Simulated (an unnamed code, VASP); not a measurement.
# One calculation of SiSe, two programs

```
Si Se
1.0
     3.59520    0.00000    0.00000
    -1.79760    3.11353    0.00000
     0.00000    0.00000    3.59873
Si Se
1 1
Direct
  0.66090 0.33920 0.49808
  0.00486 0.99729 0.00017
```

Change from the starting cell: atoms moved at random, drawn with an rms of 0.05 Å.

Alike in both runs: task single point; functional PBE; k mesh 9 × 9 × 7; occupations fermi-dirac, width 0.05 eV; no spin polarisation.

|  | VASP | unnamed code |
| --- | --- | --- |
| version | VASP 6.6.1 | unnamed code |
| potentials or method | VASP PAW PBE potentials, release 64 (Si, Se) | unnamed-code PAW |
| plane-wave cutoff (eV) | 520 | 420 |
| valence electrons in the cell | 10 | 20 |

The unnamed code gave:

- gap on the k mesh at the Fermi level (eV): none
- pressure (GPa): 0.4
- largest component of the traceless stress (GPa): 0.52
- rms of the force components (eV/Å): 0.046

Task: What did VASP give for the same quantities?

Result: gap on the k mesh at the Fermi level (eV): none; pressure (GPa): 0.4; largest component of the traceless stress (GPa): 0.53; rms of the force components (eV/Å): 0.046.

Atom by atom the forces differ by 0.000 eV/Å (rms over components). A gap of «none» marks a metal or a gap that the smearing closes. The two sets of potentials don't hold the same shells in valence.

How long it took:

- unnamed code: 8.4 s of wall time on 1 thread of an Intel Xeon at 2.3 GHz, started by `dft run input.yaml --threads 1 --pin off --max-ram 3584MiB --backend cpu --events-out ev --progress --plain --runs-dir out`.

Each run was timed once on a host shared with other jobs, which can slow it. A time includes anything else that the run computed. The unnamed code was a development build.
